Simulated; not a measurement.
# GdZn (CsCl type): zero-pressure volume and bulk modulus with r²SCAN + D3(BJ)-ATM

The task here is to estimate one member of a computed series from the others.

Program: an electronic-structure code. Level of theory: DFT r²SCAN + D3(BJ)-ATM with U = 4 eV on Gd 4f, scalar-relativistic, plane waves, PAW. These are calculated values, not measurements.

1 further run of the same task is left out (set aside as unsound or not needed).

## Starting point

Symmetry: Pm-3m, No. 221, cubic system. Conventional cell: a = 3.618 Å, b = 3.618 Å, c = 3.618 Å, α = 90.00°, β = 90.00°, γ = 90.00°. Gd (site symmetry m-3m) is surrounded by 8 Zn at 3.13 Å. Zn (site symmetry m-3m) has 8 Gd at 3.13 Å as nearest neighbours.

As a file:

```
Gd Zn
1.0
     3.61800    0.00000    0.00000
     0.00000    3.61800    0.00000
     0.00000    0.00000    3.61800
Gd Zn
1 1
Cartesian
  0.0000 0.0000 0.0000
  1.8090 1.8090 1.8090
```

An earlier run on this cell at PBE+U (U_eff = 6 eV on Gd 4f) gave -0.40 GPa at 23.680 Å³/atom (8×8×8 mesh), a metal on this mesh, moments in the atoms' spheres Gd 7.28 μB.

The first run:

input.yaml

```yaml
crystal:
  lattice:
    - [3.6180013998, 0.0, 0.0]
    - [0.0, 3.6180013998, 0.0]
    - [0.0, 0.0, 3.6180013998]
  atoms:
    - { symbol: Gd, position: [0.0, 0.0, 0.0], spin: 8.01 }
    - { symbol: Zn, position: [0.5, 0.5, 0.5] }
basis:
  ecutwfc: 500
  ecutrho_ratio: 4
kpoints:
  mp_grid: { grid: [8, 8, 8] }
hamiltonian:
  xc: r2scan
  dispersion: d3bjatm
  hubbard: { sites: [{ species: Gd, l: f, u_eff: 4.0 }] }
scf:
  occupations: { method: gaussian, width: 0.05 }
  lower_state_search: "off"
output:
  forces: true
  stress: true
  eigenvalues: true
  populations: true
  hubbard: { sites: [{ species: Gd, l: f }] }
magnetization:
  spin_polarized: true
checkpoint:
  read: start.run
  write: ck
  compress: false
  write_wavefunctions: false
  write_every: 100000
```

start.run holds the state of a PBE+U run on this cell.

The run is started by

```bash
$ dft run input.yaml --threads 4 --pin off --max-ram 6144MiB --backend cpu --events-out ev --progress --plain --runs-dir out
```

Steps of the session up to this table: At the given cell; Stepping to 23.295 Å³/atom; Stepping to 22.732 Å³/atom; Volume × 0.98 of the new zero; Volume × 1.02 of the new zero; Volume × 0.96 of the new zero; Volume × 1.04 of the new zero.

One table of the session follows, with a row left open; its other results are not shown here.

It belongs to the step «Energy and pressure against volume». 

| volume (Å³/atom) | energy (meV/atom) | pressure (GPa) |
| --- | --- | --- |
| 21.823 | 8.01 | 2.90 |
| 22.278 | ? | ? |
| 22.732 | 0.00 | 0.00 |
| 23.187 | 1.79 | -1.24 |
| 23.642 | 6.94 | -2.35 |

**Question.** Estimate the row for volume (Å³/atom) = 22.278.

Worked estimate for «energy (meV/atom)». A straight line through the neighbours (21.823, 8.01) and (22.732, 0.00) gives 8.01 + (0.00 − 8.01) × (22.278 − 21.823) / (22.732 − 21.823) = 4.00; a parabola fitted to 3 rows on both sides gives 2.07.

**Answer.** energy (meV/atom): 1.94; pressure (GPa): 1.38. In «energy (meV/atom)» the line misses by +2.06 and the parabola by +0.13.

Limits of these values: Warnings in the runs' records: filled band counts differ across k points, stability check not made.

Cost: 8 of the runs behind this (inputs of 2 atoms) took 1.6 to 5.8 s of wall time each (median 4.9 s), on 4 threads of Intel Xeon Platinum 8488C (Sapphire Rapids). Among them: PBE+U single point, 1.6 s. The hosts were shared with other jobs. The program was a development build.
